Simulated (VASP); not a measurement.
# Ga2AsP (R3m) in VASP: a series of runs

The runs below take Ga2AsP through relaxation of cell and atoms, with PBEsol, LDA.

All numbers are computed with VASP 6.6.1; they aren't measurements. Logs are shortened: lines on timing, memory, paths and dates and some standing lists are left out, and cuts for length are marked.

## Step 1: Starting point

It takes space group R3m (No. 160, trigonal). The conventional cell has a = 3.960 Å, b = 3.960 Å, c = 19.402 Å, α = 90.00°, β = 90.00°, γ = 120.00°. Around Ga (site symmetry 3m) lie 3 P at 2.43 Å and 1 As at 2.43 Å. Around Ga (site symmetry 3m) lie 1 P at 2.43 Å and 3 As at 2.43 Å. Around P (site symmetry 3m) lie 4 Ga at 2.43 Å. Around As (site symmetry 3m) lie 4 Ga at 2.43 Å.

The cell comes from a database or a generator and needn't be the stable form of this composition.

## Step 2: Relaxation of cell and atoms, PBEsol

INCAR

```
SYSTEM = Ga2AsP
ALGO = Normal
EDIFF = 1E-7
EDIFFG = -0.02
ENCUT = 600
GGA = PS
IBRION = 2
ISIF = 3
ISMEAR = 0
LASPH = .True.
LCHARG = .False.
LREAL = .False.
LWAVE = .False.
NELM = 100
NSW = 60
PREC = Accurate
SIGMA = 0.02
```

KPOINTS

```
k-points
0
Gamma
  3 3 3
  0 0 0
```

POSCAR

```
Ga2AsP
1.0
    0.0000000000     -2.8004517700     -2.8004517700
   -2.8004517700      0.0000000000     -2.8004517700
    2.8004517700      2.8004517700     -5.6009035400
Ga P As
2 1 1
Direct
    0.5000000000      0.5000000000      0.5000000000
    0.0000000000      0.0000000000      0.0000000000
    0.8750000000      0.8750000000      0.3750000000
    0.3750000000      0.3750000000      0.8750000000
```

Potentials or basis: VASP PAW PBE potentials, release 64 (Ga_d, P, As).

The run is started by

```console
cat potpaw_PBE.64/Ga_d/POTCAR potpaw_PBE.64/P/POTCAR potpaw_PBE.64/As/POTCAR > POTCAR
mpirun -np 1 vasp_std > vasp.out
```

OUTCAR:

```text
SYSTEM = Ga2AsP
   EDIFF = 1E-7
   EDIFFG = -0.02
   ENCUT = 600
   GGA = PS
   IBRION = 2
   ISIF = 3
   ISMEAR = 0
   LASPH = .True.
   LREAL = .False.
   NELM = 100
   NSW = 60
   PREC = Accurate

 ion  position               nearest neighbor table
   1  0.500  0.500  0.500-   3 2.43   4 2.43   3 2.43   3 2.43
   2  0.000  0.000  0.000-   3 2.43   4 2.43   4 2.43   4 2.43
   3  0.875  0.875  0.375-   1 2.43   1 2.43   1 2.43   2 2.43
   4  0.375  0.375  0.875-   2 2.43   2 2.43   1 2.43   2 2.43

  LATTYP: Found a trigonal (rhomboedric) cell.
 ALAT       =     6.8596778858
 COS(alpha) =     0.8333333333

  Lattice vectors:

 A1 = (   2.8004517700,   5.6009035400,  -2.8004517700)
 A2 = (   5.6009035400,   2.8004517700,  -2.8004517700)
 A3 = (   2.8004517700,   2.8004517700,  -5.6009035400)

Analysis of symmetry for initial positions (statically):
=====================================================================
 Subroutine PRICEL returns:
 Original cell was already a primitive cell.

 Routine SETGRP: Setting up the symmetry group for a
 trigonal (rhombohedral) supercell.

 Subroutine GETGRP returns: Found  6 space group operations
 (whereof  6 operations were pure point group operations)
 out of a pool of 12 trial point group operations.

The static configuration has the point symmetry C_3v.

Analysis of symmetry for dynamics (positions and initial velocities):
=====================================================================
 Subroutine PRICEL returns:
 Original cell was already a primitive cell.

 Routine SETGRP: Setting up the symmetry group for a
 trigonal (rhombohedral) supercell.

 Subroutine GETGRP returns: Found  6 space group operations
 (whereof  6 operations were pure point group operations)
 out of a pool of 12 trial point group operations.

The dynamic configuration has the point symmetry C_3v.

 Subroutine INISYM returns: Found  6 space group operations
 (whereof  6 operations are pure point group operations),
 and found     1 'primitive' translations

----------------------------------------------------------------------------------------

                                     Primitive cell

  volume of cell :      87.8505

  direct lattice vectors                    reciprocal lattice vectors
     0.000000000 -2.800451770 -2.800451770     0.089271311 -0.267813932 -0.089271311
    -2.800451770  0.000000000 -2.800451770    -0.267813932  0.089271311 -0.089271311
     2.800451770  2.800451770 -5.600903540     0.089271311  0.089271311 -0.089271311

  length of vectors
     3.960436874  3.960436874  6.859677886     0.296079442  0.296079442  0.154622446

  position of ions in fractional coordinates (direct lattice)
     0.500000000  0.500000000  0.500000000
     0.000000000  0.000000000  0.000000000
     0.875000000  0.875000000  0.375000000
     0.375000000  0.375000000  0.875000000

  ion indices of the primitive-cell ions
   primitive index   ion index
                 1           1
                 2           2
                 3           3
                 4           4

----------------------------------------------------------------------------------------

 KPOINTS: k-points

Automatic generation of k-mesh.
 Grid dimensions read from file:
 generate k-points for:    3    3    3

 Generating k-lattice:

  Cartesian coordinates                     Fractional coordinates (reciprocal lattice)
     0.029757104 -0.089271311 -0.029757104     0.333333333  0.000000000 -0.000000000
    -0.089271311  0.029757104 -0.029757104     0.000000000  0.333333333 -0.000000000
     0.029757104  0.029757104 -0.029757104     0.000000000  0.000000000  0.333333333

  Length of vectors
     0.098693147  0.098693147  0.051540815

  Shift w.r.t. Gamma in fractional coordinates (k-lattice)
     0.000000000  0.000000000  0.000000000

 Subroutine IBZKPT returns following result:
 ===========================================

 Found      6 irreducible k-points:

 Following reciprocal coordinates:
            Coordinates               Weight
  0.000000  0.000000  0.000000      1.000000
  0.333333  0.000000 -0.000000      6.000000
  0.333333  0.333333 -0.000000      6.000000
 -0.333333  0.333333  0.000000      6.000000
  0.000000  0.000000  0.333333      2.000000
 -0.333333  0.000000  0.333333      6.000000
   k-points           NKPTS =      6   k-points in BZ     NKDIM =      6   number of bands    NBANDS=     22
   number of dos      NEDOS =    301   number of ions     NIONS =      4
   total plane-waves  NPLWV =  57344
   dimension x,y,z NGX =    32 NGY =   32 NGZ =   56
   dimension x,y,z NGXF=    64 NGYF=   64 NGZF=  112
   ions per type =               2   1   1
   NGX,Y,Z   is equivalent  to a cutoff of  13.43, 13.43, 13.57 a.u.
   NGXF,Y,Z  is equivalent  to a cutoff of  26.87, 26.87, 27.14 a.u.
 SYSTEM =  Ga2AsP
   PREC   = accura    normal or accurate (medium, high low for compatibility)
   ISTART =      0    job   : 0-new  1-cont  2-samecut
   ICHARG =      2    charge: 1-file 2-atom 10-const
   ISPIN  =      1    spin polarized calculation?
   LNONCOLLINEAR =      F non collinear calculations
   LSORBIT =      F    spin-orbit coupling
   LASPH  =      T    aspherical Exc in radial PAW
   ENCUT  =  600.0 eV  44.10 Ry    6.64 a.u.   7.91  7.91 13.70*2*pi/ulx,y,z
   NELM   =    100;   NELMIN=  2; NELMDL= -5     # of ELM steps
   EDIFF  = 0.1E-06   stopping-criterion for ELM
   LREAL  =      F    real-space projection
   EDIFFG = -.2E-01   stopping-criterion for IOM
   NSW    =     60    number of steps for IOM
   IBRION =      2    ionic relax: 0-MD 1-quasi-New 2-CG
   NFREE  =      1    steps in history (QN), initial steepest desc. (CG)
   ISIF   =      3    stress and relaxation
   ISYM   =      2    0-nonsym 1-usesym 2-fastsym
   POTIM  = 0.5000    time-step for ionic-motion
   TEBEG  =    0.0;   TEEND  =   0.0 temperature during run
   PSTRESS=    0.0 pullay stress
   NELECT =      36.0000    total number of electrons
   NUPDOWN=      -1.0000    fix difference up-down
   EMIN   =  10.00;   EMAX   =-10.00  energy-range for DOS
   EFERMI =   0.00;   METHOD = LEGACY
   ISMEAR =     0;   SIGMA  =   0.02  broadening in eV -4-tet -1-fermi 0-gaus
   EFERMI_NEDOS =   21; number of points for ismear=-14 and -15
   IALGO  =     38    algorithm
   IMIX   =      4    mixing-type and parameters
     AMIX     =   0.40;   BMIX     =  1.00
     AMIX_MAG =   1.60;   BMIX_MAG =  1.00
  volume/ion in A,a.u.               =      21.96       148.21
  Fermi-wavevector in a.u.,A,eV,Ry     =   1.215983  2.297875 20.117780  1.478615
  Thomas-Fermi vector in A             =   2.351352
   LORBIT       =      0    0 simple, 1 ext, 2 COOP (PROOUT), +10 PAW based schemes
   GGA     = PS    functional components
   LHFCALC =     F    Hartree Fock is set to
   AEXX    =    0.0000 exact exchange contribution
   IVDW    =     0    specifies the selected vdW correction
   LEPSILON=     F    determine dielectric tensor
   LRPA    =     F    only Hartree local field effects (RPA)
 conjugate gradient relaxation of ions
 non-spin polarized calculation
 Gauss-broadening in eV      SIGMA  =   0.02
  energy-cutoff  :      600.00
  volume of cell :       87.85
 maximum number of plane-waves:      2962
   NGX = 15   NGY = 15   NGZ = 27

--------------------------------------- Ionic step        1  -------------------------------------------

 number of electron      35.9999996 magnetization

 Free energy of the ion-electron system (eV)
  ---------------------------------------------------
  ext. energy  EPLUGINS =         0.00000000
  ---------------------------------------------------
  free energy    TOTEN  =       -18.35989099 eV

  energy without entropy =      -18.35989099  energy(sigma->0) =      -18.35989099

------------------------ aborting loop because EDIFF is reached ----------------------------------------

  FORCE on cell =-STRESS in cart. coord.  units (eV):
  Direction    XX          YY          ZZ          XY          YZ          ZX
  --------------------------------------------------------------------------------------
  -------------------------------------------------------------------------------------
  Total       -0.6896065     -0.6896065     -0.6896065     -0.5874302      0.5874302      0.5874302
  in kB      -12.5767273    -12.5767273    -12.5767273    -10.7132835     10.7132835     10.7132835
  external PRESSURE =     -12.5767273 kB  Pullay stress =       0.0000000 kB

 VOLUME and BASIS-vectors are now :
 -----------------------------------------------------------------------------
  energy-cutoff  :      600.00
  volume of cell :       87.85
      direct lattice vectors                 reciprocal lattice vectors
     0.000000000 -2.800451770 -2.800451770     0.089271311 -0.267813932 -0.089271311
    -2.800451770  0.000000000 -2.800451770    -0.267813932  0.089271311 -0.089271311
     2.800451770  2.800451770 -5.600903540     0.089271311  0.089271311 -0.089271311
[... 191 lines left out ...]
 POSITION                                       TOTAL-FORCE (eV/Angst)
 -----------------------------------------------------------------------------------
     -0.07555     -0.07555     -5.53506        -0.000558     -0.000558      0.000558
     -2.78179     -2.78179     -5.63413        -0.003577     -0.003577      0.003577
     -1.43162     -1.43162     -6.98430         0.012572      0.012572     -0.012572
      1.32875      1.32875     -6.93936        -0.008437     -0.008437      0.008437
 -----------------------------------------------------------------------------------
    total drift:                               -0.000199     -0.000199      0.000187

  FREE ENERGIE OF THE ION-ELECTRON SYSTEM (eV)
  ---------------------------------------------------
  free  energy   TOTEN  =       -18.4097077503 eV

  energy  without entropy=      -18.4097077503  energy(sigma->0) =      -18.40970775

--------------------------------------- Ionic step        7  -------------------------------------------

 number of electron      35.9999998 magnetization

 Free energy of the ion-electron system (eV)
  ---------------------------------------------------
  ext. energy  EPLUGINS =         0.00000000
  ---------------------------------------------------
  free energy    TOTEN  =       -18.40974266 eV

  energy without entropy =      -18.40974266  energy(sigma->0) =      -18.40974266

 E-fermi :   4.3855     XC(G=0):  -9.8344

 val. band max:        4.2369496421   @ k =   0.0000   0.0000   0.0000
 cond. band min:       5.0192321450   @ k =   0.0000   0.0000   0.0000
 fundamental gap:      0.7822825029
 Fermi energy:         4.3854931425

 k-point     1 :       0.0000    0.0000    0.0000
  band No.  band energies     occupation
      1     -10.6870      2.00000
      2     -10.6090      2.00000
      3     -10.6090      2.00000
      4     -10.5466      2.00000
      5     -10.5466      2.00000
      6     -10.5306      2.00000
[... 14 lines left out ...]
     21       7.7389      0.00000
     22       7.7389      0.00000
[... 145 lines left out ...]
 POSITION                                       TOTAL-FORCE (eV/Angst)
 -----------------------------------------------------------------------------------
     -0.07645     -0.07645     -5.53500        -0.000636     -0.000636      0.000636
     -2.78259     -2.78259     -5.63458         0.003311      0.003311     -0.003311
     -1.43126     -1.43126     -6.98591        -0.002026     -0.002026      0.002026
      1.32710      1.32710     -6.93856        -0.000649     -0.000649      0.000649
 -----------------------------------------------------------------------------------
    total drift:                               -0.000208     -0.000208      0.000194

  FREE ENERGIE OF THE ION-ELECTRON SYSTEM (eV)
  ---------------------------------------------------
  free  energy   TOTEN  =       -18.4097426568 eV

  energy  without entropy=      -18.4097426568  energy(sigma->0) =      -18.40974266

 reached required accuracy - stopping structural energy minimisation
```

Run time: 92 s. Hardware: 1 thread of AMD EPYC 7R13 (Zen 3), shared host; peak memory 0.21 GiB.

What came out:

```yaml
Free_energy: -18.4097 eV
Relaxed_volume: 21.56 Å³/atom
Relaxed_cell: a = 3.968 Å, b = 3.968 Å, c = 6.726 Å, α = 72.84°, β = 72.84°, γ = 60.00°
Space_group_after_relaxing_to_0.05_Å: R3m (No. 160)
Energy_gained_by_relaxing: 12.5 meV/atom
Ionic_steps: 7
Pressure_after_relaxing: 0.0 GPa
Largest_force_after_relaxing: 0.006 eV/Å
Band_gap_on_the_k_mesh: 0.78 eV, direct
```

Forces in eV/Å, atoms in the order of the input:
```
Ga  -0.001 -0.001  0.001
Ga   0.003  0.003 -0.003
P   -0.002 -0.002  0.002
As  -0.001 -0.001  0.001
```

The path:
```csv
step,energy change (eV),largest force (eV/Å),pressure (GPa),volume (Å³)
1,0.0000,0.6455,-1.26,87.85
2,-0.0410,0.4252,0.57,85.66
3,-0.0411,0.4223,0.63,85.61
4,-0.0496,0.0711,0.02,86.19
5,-0.0496,0.0667,0.00,86.21
6,-0.0498,0.0218,-0.02,86.22
7,-0.0499,0.0057,-0.02,86.22
```

Final structure:
```
CELL_PARAMETERS angstrom
0.00000 -2.80573 -2.80573
-2.80573 0.00000 -2.80573
2.71574 2.71574 -5.52146
ATOMIC_POSITIONS crystal
Ga 0.50287 0.50287 0.49138
Ga 0.99789 0.99789 0.00634
P 0.87451 0.87451 0.37646
As 0.37473 0.37473 0.87582
```

Levels at points of the mesh, in eV from the valence-band top:
| k point | band 16 | band 17 | band 18 | band 19 | band 20 | band 21 |
| --- | --- | --- | --- | --- | --- | --- |
| (0.00, 0.00, 0.00) | -0.04 | -0.04 | 0.00 | 0.78 | 1.01 | 3.50 |

Caveat: the k mesh is coarse (spacing up to 0.62 Å⁻¹), so the values aren't converged; the PAW data sets were made with another functional, which shifts forces and pressure a little; an odd mesh through Γ misses points on the zone boundary, where band edges often lie.

## Step 3: Relaxation of cell and atoms, LDA

INCAR

```
ALGO     = Fast           # electronic algorithm
EDIFF    = 1E-7           # SCF threshold, eV
EDIFFG   = -0.02          # ionic threshold
ENCUT    = 300            # plane-wave cutoff, eV
GGA      = CA             # functional
IBRION   = 2              # ionic algorithm
ISIF     = 3              # what is computed and relaxed
ISMEAR   = 0              # smearing method
LASPH    = T              # aspherical terms in the spheres
LCHARG   = F              # write CHGCAR
LREAL    = F              # projectors in reciprocal space
LWAVE    = F              # write WAVECAR
NELM     = 60             # most SCF steps
NSW      = 60             # ionic steps
PREC     = Accurate       # precision mode
SIGMA    = 0.02           # smearing width, eV
```

KPOINTS

```
k-points
0
Gamma
  4 4 4
```

POSCAR is that of step 2.

Potentials or basis: VASP PAW LDA potentials, release 64 (Ga_d, P, As).

The run is started by

```console
cat potpaw_LDA.64/Ga_d/POTCAR potpaw_LDA.64/P/POTCAR potpaw_LDA.64/As/POTCAR > POTCAR
mpirun -np 1 vasp_std > vasp.out
```

Wall time 42 s (1 thread of Intel Xeon 6975P-C (Granite Rapids), shared host); peak memory 0.14 GiB.

These settings aren't checked as converged: the numbers below hold their error.

Results:

| Item | Value |
| --- | --- |
| Free energy | -19.8843 eV |
| Relaxed volume | 20.84 Å³/atom |
| Relaxed cell | a = 3.903 Å, b = 3.903 Å, c = 6.709 Å, α = 73.09°, β = 73.09°, γ = 60.00° |
| Space group after relaxing (to 0.05 Å) | R3m (No. 160) |
| Energy gained by relaxing | 21.2 meV/atom |
| Ionic steps | 11 |
| Largest force after relaxing | 0.012 eV/Å |
| Band gap on the k mesh | 0.98 eV, direct |

Caveat: the k mesh is coarse (spacing up to 0.47 Å⁻¹), so the values aren't converged; the cutoff is under 1.25 times the usual one of these potentials, so pressure, stress and relaxed cells hold a basis-set (Pulay) error.

## Step 4: Relaxation of cell and atoms, PBEsol

INCAR

```
PREC     = Accurate       # precision mode
ENCUT    = 200            # plane-wave cutoff, eV
EDIFF    = 1E-6           # SCF threshold, eV
ISMEAR   = 0              # smearing method
SIGMA    = 0.02           # smearing width, eV
LREAL    = False          # projectors in reciprocal space
LASPH    = True           # aspherical terms in the spheres
NELM     = 80             # most SCF steps
ALGO     = Fast           # electronic algorithm
ISIF     = 3              # what is computed and relaxed
LWAVE    = False          # write WAVECAR
LCHARG   = False          # write CHGCAR
GGA      = PS             # functional
IBRION   = 2              # ionic algorithm
NSW      = 40             # ionic steps
EDIFFG   = -0.01          # ionic threshold
```

KPOINTS

```
regular mesh
0
Gamma
  7 7 7
```

POSCAR is that of step 3.

Potentials or basis: VASP PAW PBE potentials, release 64 (Ga_d, P, As).

The run is started by

```console
cat potpaw_PBE.64/Ga_d/POTCAR potpaw_PBE.64/P/POTCAR potpaw_PBE.64/As/POTCAR > POTCAR
mpirun -np 1 vasp_std > vasp.out
```

Run time: 14 min. Hardware: 1 thread of AMD EPYC 7R43 (Zen 3), shared host; peak memory 0.1 GiB.

The run converged, but a check on its numbers failed (symmetry, net force, bounds or a known fault of this set-up), so they aren't taken as properties of the crystal.

Caveat: the cutoff lies under the usual one of these potentials, so the numbers hold a large basis-set error; the PAW data sets were made with another functional, which shifts forces and pressure a little; an odd mesh through Γ misses points on the zone boundary, where band edges often lie.
